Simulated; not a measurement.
These are results of an electronic-structure code, DFT PBE, scalar-relativistic, plane waves, PAW, not measurements. Settings: cutoff 420 eV, Γ-centred meshes spaced at most about 0.3 Å⁻¹, and about 0.25 Å⁻¹ or finer for metals (2π included), Gaussian smearing. Cells run with spin keep no moment; the others have no spin polarisation.

These are static total energies at zero pressure.

Compare these two cells of MgNi3Te4, each relaxed at this level.

A.

```
Mg Ni Te
1.0
     4.35516    0.00000    0.00000
    -2.17758    3.77168    0.00000
     0.00000    0.00000   12.21922
Mg Ni Te
1 3 4
Cartesian
  0.0000 0.0000 3.1539
  2.1776 1.2572 11.6279
  2.1776 1.2572 6.4611
  0.0000 0.0000 8.6995
  2.1776 1.2572 2.0358
  2.1776 1.2572 8.9851
  0.0000 0.0000 6.0256
  0.0000 0.0000 11.2969
```

B.

```
Mg Ni Te
1.0
     5.91253    0.00000    0.00000
     0.00000    5.91253    0.00000
     0.00000    0.00000    5.91253
Mg Ni Te
1 3 4
Direct
  0.00000 0.00000 0.00000
  0.00000 0.50000 0.50000
  0.50000 0.00000 0.50000
  0.50000 0.50000 0.00000
  0.27273 0.27273 0.72727
  0.27273 0.72727 0.27273
  0.72727 0.27273 0.27273
  0.72727 0.72727 0.72727
```

Question: Which is lower in energy, and by how much?

Answer: A is lower, by 21 meV/atom. A has Mg and Ni ordered on wurtzite sites, space group P3m1 (No. 156), 25.1 Å³/atom and no gap on its mesh; B has Mg and Ni ordered on zinc blende sites, space group P-43m (No. 215), 25.8 Å³/atom and no gap. Counting Te atoms around Mg and Ni (those within 1.25 times the shortest such distance or 1.15 times the sum of covalent radii, 1.27 where that leaves under three; a slash parts the counts of unlike sites), A has Mg 4, Ni 4/5 and B has Mg 4, Ni 4. In A, Mg is surrounded by 4 Te at 2.75–2.87 Å; Ni on its first site is surrounded by 5 Te at 2.54–2.64 Å; Te on its first site is surrounded by 1 Ni at 2.63 Å and 3 Mg at 2.75 Å; 5 more sites not described. In B, around Mg lie 4 Te at 2.79 Å; Ni has 4 Te at 2.49 Å; Te has 3 Ni at 2.49 Å and 1 Mg at 2.79 Å. Both come from invented guesses. The lowest form computed isn't among them: it has Mg and Ni ordered on nickel arsenide sites, space group P-3m1 (No. 164), 20.5 Å³/atom and lies 62 meV/atom below the best shown.

The k mesh leaves some 4 meV/atom of noise in the energy of each metallic cell. Spin–orbit coupling, which can matter for Te, is left out. Cells relaxed within their symmetry can be saddle points. Some structure types and database cells were kept out of the candidates from the start, so a known form may be missing.
